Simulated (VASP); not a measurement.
# Re (an interface model) in VASP: a series of runs, part 2 of 2

VASP 6.6.1. Earlier steps stand in the parts before.

## 3. Single point, PBE

File INCAR:

```
ALGO = Normal
EDIFF = 1E-6
ENCUT = 520
GGA = PE
ISIF = 2
ISMEAR = 1
KPAR = 4
LASPH = True
LCHARG = True
LREAL = False
LVHAR = True
LWAVE = False
NBANDS = 78
NELM = 100
PREC = Accurate
SIGMA = 0.1
```

File KPOINTS:

```
k-points
0
Gamma
  19 19 2
```

File POSCAR:

```
Re                                      
1.0
    2.7757631600      0.0000000000      0.0000000000
   -1.3878815800      2.4038813900      0.0000000000
    0.0000000000      0.0000000000     40.3283300217
  Re            
    18
Direct
     0.0000000000000000    0.0000000000000000    0.0000032768439653
     0.3333330000000032    0.6666669999999968    0.0557510435073199
     0.0000000000000000    0.0000000000000000    0.1111294694694101
     0.3333330000000032    0.6666669999999968    0.1666483105305909
     0.0000000000000000    0.0000000000000000    0.2220267364926811
     0.3333330000000032    0.6666669999999968    0.2777745031560357
     0.6666669999999968    0.3333330000000032    0.3333366068439674
     0.0000000000000000    0.0000000000000000    0.3890843735073149
     0.6666669999999968    0.3333330000000032    0.4444627994694050
     0.0000000000000000    0.0000000000000000    0.4999816405305930
     0.6666669999999968    0.3333330000000032    0.5553600764926840
     0.0000000000000000    0.0000000000000000    0.6111078331560379
     0.3333330000000032    0.6666669999999968    0.6666699468439631
     0.6666669999999968    0.3333330000000032    0.7224177035073169
     0.3333330000000032    0.6666669999999968    0.7777961394694080
     0.6666669999999968    0.3333330000000032    0.8333149705305951
     0.3333330000000032    0.6666669999999968    0.8886934064926790
     0.6666669999999968    0.3333330000000032    0.9444411631560329
```

Potentials or basis: VASP PAW PBE potentials, release 64 (Re).

Command:

```sh
$ cat potpaw_PBE.64/Re/POTCAR > POTCAR
$ mpirun -np 4 vasp_std > vasp.out
```

OUTCAR:

```text
EDIFF = 1E-6
   ENCUT = 520
   GGA = PE
   ISIF = 2
   ISMEAR = 1
   LASPH = True
   LREAL = False
   NELM = 100
   PREC = Accurate

 ion  position               nearest neighbor table
   1  0.000  0.000  0.000-  18 2.75  18 2.75  18 2.75   2 2.76   2 2.76   2 2.76
   2  0.333  0.667  0.056-   3 2.75   3 2.75   3 2.75   1 2.76   1 2.76   1 2.76
   3  0.000  0.000  0.111-   2 2.75   2 2.75   2 2.75   4 2.75   4 2.75   4 2.75
   4  0.333  0.667  0.167-   5 2.75   5 2.75   5 2.75   3 2.75   3 2.75   3 2.75
   5  0.000  0.000  0.222-   4 2.75   4 2.75   4 2.75   6 2.76   6 2.76   6 2.76
   6  0.333  0.667  0.278-   7 2.75   7 2.75   7 2.75   5 2.76   5 2.76   5 2.76
[... 10 lines left out ...]
  17  0.333  0.667  0.889-  16 2.75  16 2.75  16 2.75  18 2.76  18 2.76  18 2.76
  18  0.667  0.333  0.944-   1 2.75   1 2.75   1 2.75  17 2.76  17 2.76  17 2.76

  LATTYP: Found a hexagonal cell.
 ALAT       =     2.7757631600
 C/A-ratio  =    14.5287359537

  Lattice vectors:

 A1 = (   2.7757631600,   0.0000000000,   0.0000000000)
 A2 = (  -1.3878815800,   2.4038813900,   0.0000000000)
 A3 = (   0.0000000000,   0.0000000000,  40.3283300217)

Analysis of symmetry for initial positions (statically):
=====================================================================
 Subroutine PRICEL returns following result:

  LATTYP: Found a trigonal (rhomboedric) cell.
 ALAT       =    13.5379662672
 COS(alpha) =     0.9789802302

  Lattice vectors:

 A1 = (   0.0000013879,  -1.6025883946,  13.4427765395)
 A2 = (   1.3878788042,   0.8012953993,  13.4427769428)
 A3 = (  -1.3878801921,   0.8012929954,  13.4427765395)

   3 primitive cells build up your supercell.

 Routine SETGRP: Setting up the symmetry group for a
 hexagonal supercell.

 Subroutine GETGRP returns: Found 12 space group operations
 (whereof  6 operations were pure point group operations)
 out of a pool of 24 trial point group operations.

The static configuration has the point symmetry C_3v.
 The point group associated with its full space group is D_3d.

Analysis of symmetry for dynamics (positions and initial velocities):
=====================================================================
 Subroutine PRICEL returns following result:

  LATTYP: Found a trigonal (rhomboedric) cell.
 ALAT       =    13.5379662672
 COS(alpha) =     0.9789802302

  Lattice vectors:

 A1 = (   0.0000013879,  -1.6025883946,  13.4427765395)
 A2 = (   1.3878788042,   0.8012953993,  13.4427769428)
 A3 = (  -1.3878801921,   0.8012929954,  13.4427765395)

   3 primitive cells build up your supercell.

 Routine SETGRP: Setting up the symmetry group for a
 hexagonal supercell.

 Subroutine GETGRP returns: Found 12 space group operations
 (whereof  6 operations were pure point group operations)
 out of a pool of 24 trial point group operations.

The dynamic configuration has the point symmetry C_3v.
 The point group associated with its full space group is D_3d.

 Subroutine INISYM returns: Found 12 space group operations
 (whereof  6 operations are pure point group operations),
 and found     3 'primitive' translations

[... 60 lines left out ...]
  0.052632  0.000000  0.000000      6.000000
  0.105263  0.000000  0.000000      6.000000
  0.157895 -0.000000  0.000000      6.000000
  0.210526  0.000000  0.000000      6.000000
  0.263158 -0.000000  0.000000      6.000000
[... 16 lines left out ...]
  0.263158  0.105263  0.000000     12.000000
  0.315789  0.105263  0.000000     12.000000
 [... further k-points ...]
   k-points           NKPTS =     80   k-points in BZ     NKDIM =     80   number of bands    NBANDS=     78
   number of dos      NEDOS =    301   number of ions     NIONS =     18
   total plane-waves  NPLWV = 172800
   dimension x,y,z NGX =    24 NGY =   24 NGZ =  300
   dimension x,y,z NGXF=    48 NGYF=   48 NGZF=  600
   ions per type =              18
   NGX,Y,Z   is equivalent  to a cutoff of  14.37, 14.37, 12.37 a.u.
   NGXF,Y,Z  is equivalent  to a cutoff of  28.75, 28.75, 24.73 a.u.
 SYSTEM =  unknown system
   PREC   = accura    normal or accurate (medium, high low for compatibility)
   ISTART =      0    job   : 0-new  1-cont  2-samecut
   ICHARG =      2    charge: 1-file 2-atom 10-const
   ISPIN  =      1    spin polarized calculation?
   LNONCOLLINEAR =      F non collinear calculations
   LSORBIT =      F    spin-orbit coupling
   LASPH  =      T    aspherical Exc in radial PAW
   ENCUT  =  520.0 eV  38.22 Ry    6.18 a.u.   5.16  5.16 74.98*2*pi/ulx,y,z
   NELM   =    100;   NELMIN=  2; NELMDL= -5     # of ELM steps
   EDIFF  = 0.1E-05   stopping-criterion for ELM
   LREAL  =      F    real-space projection
   EDIFFG = 0.1E-04   stopping-criterion for IOM
   NSW    =      0    number of steps for IOM
   IBRION =     -1    ionic relax: 0-MD 1-quasi-New 2-CG
   NFREE  =      0    steps in history (QN), initial steepest desc. (CG)
   ISIF   =      2    stress and relaxation
   ISYM   =      2    0-nonsym 1-usesym 2-fastsym
   POTIM  = 0.5000    time-step for ionic-motion
   TEBEG  =    0.0;   TEEND  =   0.0 temperature during run
   PSTRESS=    0.0 pullay stress
   NELECT =     126.0000    total number of electrons
   NUPDOWN=      -1.0000    fix difference up-down
   EMIN   =  10.00;   EMAX   =-10.00  energy-range for DOS
   EFERMI =   0.00;   METHOD = LEGACY
   ISMEAR =     1;   SIGMA  =   0.10  broadening in eV -4-tet -1-fermi 0-gaus
   EFERMI_NEDOS =   21; number of points for ismear=-14 and -15
   IALGO  =     38    algorithm
   IMIX   =      4    mixing-type and parameters
     AMIX     =   0.40;   BMIX     =  1.00
     AMIX_MAG =   1.60;   BMIX_MAG =  1.00
  volume/ion in A,a.u.               =      14.95       100.89
  Fermi-wavevector in a.u.,A,eV,Ry     =   1.271247  2.402308 21.987937  1.616068
  Thomas-Fermi vector in A             =   2.404190
   LORBIT       =      0    0 simple, 1 ext, 2 COOP (PROOUT), +10 PAW based schemes
   GGA     = PE    functional components
   LHFCALC =     F    Hartree Fock is set to
   AEXX    =    0.0000 exact exchange contribution
   IVDW    =     0    specifies the selected vdW correction
   LEPSILON=     F    determine dielectric tensor
   LRPA    =     F    only Hartree local field effects (RPA)
 non-spin polarized calculation
 Methfessel and Paxton  Order N= 1 SIGMA  =   0.10
  energy-cutoff  :      520.00
  volume of cell :      269.10
 maximum number of plane-waves:      7290
 NGX is ok and might be reduce to    24
   NGX = 11   NGY = 11   NGZ =149

 number of electron     125.9999995 magnetization

 Free energy of the ion-electron system (eV)
  ---------------------------------------------------
  ext. energy  EPLUGINS =         0.00000000
  ---------------------------------------------------
  free energy    TOTEN  =      -223.37615883 eV

  energy without entropy =     -223.37790274  energy(sigma->0) =     -223.37674013

 E-fermi :   7.7789     XC(G=0): -13.6423

 val. band max:        7.7714076063   @ k =   0.2632   0.0526   0.5000
 cond. band min:       7.7796543625   @ k =   0.2105   0.1579   0.5000
 fundamental gap:      0.0082467561
 Fermi energy:         7.7788817486

 k-point     1 :       0.0000    0.0000    0.0000
  band No.  band energies     occupation
      1      -2.0712      2.00000
      2      -1.9303      2.00000
      3      -1.9303      2.00000
      4      -1.4992      2.00000
      5      -1.4992      2.00000
      6      -0.8823      2.00000
[... 1861 lines left out ...]
     74       9.9318      0.00000
     75      10.1617      0.00000

 [... further k-points ...]

 [bands above 75 left out]

------------------------ aborting loop because EDIFF is reached ----------------------------------------

  FORCE on cell =-STRESS in cart. coord.  units (eV):
  Direction    XX          YY          ZZ          XY          YZ          ZX
  --------------------------------------------------------------------------------------
  -------------------------------------------------------------------------------------
  Total       -0.9282751     -0.9282751     -0.0175732      0.0000000     -0.0000000     -0.0000000
  in kB       -5.5268998     -5.5268997     -0.1046301      0.0000000     -0.0000000     -0.0000000
  external PRESSURE =      -3.7194765 kB  Pullay stress =       0.0000000 kB

 VOLUME and BASIS-vectors are now :
 -----------------------------------------------------------------------------
  energy-cutoff  :      520.00
  volume of cell :      269.10
      direct lattice vectors                 reciprocal lattice vectors
     2.775763160  0.000000000  0.000000000     0.360261284  0.207996951  0.000000000
    -1.387881580  2.403881390  0.000000000     0.000000000  0.415993902  0.000000000
     0.000000000  0.000000000 40.328330022     0.000000000  0.000000000  0.024796464

 POSITION                                       TOTAL-FORCE (eV/Angst)
 -----------------------------------------------------------------------------------
      0.00000      0.00000      0.00013        -0.000000      0.000000     -0.002649
     -0.00000      1.60259      2.24835        -0.000000     -0.000000      0.006059
      0.00000      0.00000      4.48167         0.000000      0.000000     -0.007684
     -0.00000      1.60259      6.72065        -0.000000      0.000000      0.007684
      0.00000      0.00000      8.95397         0.000000      0.000000     -0.006059
     -0.00000      1.60259     11.20218         0.000000     -0.000000      0.002649
[... 10 lines left out ...]
     -0.00000      1.60259     35.83952         0.000000      0.000000     -0.006059
      1.38788      0.80129     38.08773         0.000000     -0.000000      0.002649
 -----------------------------------------------------------------------------------
    total drift:                                0.000000      0.000000     -0.000009

  FREE ENERGIE OF THE ION-ELECTRON SYSTEM (eV)
  ---------------------------------------------------
  free  energy   TOTEN  =      -223.3761588343 eV

  energy  without entropy=     -223.3779027357  energy(sigma->0) =     -223.37674013
```

Run time: 37 min. Hardware: 4 MPI ranks of Intel Xeon Platinum 8488C (Sapphire Rapids), shared host; peak memory 1.2 GiB.

Results:

| Item | Value |
| --- | --- |
| Free energy | -223.3762 eV |
| Pressure | -0.4 GPa |
| Largest force | 0.008 eV/Å |
| Band gap on the k mesh | none (metal or under the smearing width) |

Forces on the atoms (eV/Å):
```
Re   0.000  0.000 -0.003
Re   0.000  0.000  0.006
Re   0.000  0.000 -0.008
Re   0.000  0.000  0.008
Re   0.000  0.000 -0.006
Re   0.000  0.000  0.003
Re   0.000  0.000 -0.003
Re   0.000  0.000  0.006
Re   0.000  0.000 -0.008
Re   0.000  0.000  0.008
Re   0.000  0.000 -0.006
Re   0.000  0.000  0.003
Re   0.000  0.000 -0.003
Re   0.000  0.000  0.006
Re   0.000  0.000 -0.008
Re   0.000  0.000  0.008
Re   0.000  0.000 -0.006
Re   0.000  0.000  0.003
```

Stress tensor (GPa, compression positive):
```
-0.55  0.00  0.00
 0.00 -0.55  0.00
 0.00  0.00 -0.01
```

Levels at points of the mesh, in eV from the Fermi level:
```tsv
k point	band 58	band 59	band 60	band 61	band 62	band 63	band 64	band 65	band 66	band 67
(0.00, 0.00, 0.00)	-1.37	-1.37	-1.22	-1.22	-0.98	-0.98	-0.89	-0.89	-0.89	-0.89
(0.00, 0.00, 0.50)	-1.34	-1.27	-1.27	-1.27	-1.27	-0.94	-0.94	-0.94	-0.94	-0.87
```

Spin-orbit coupling is left out, which matters for the levels of Re.
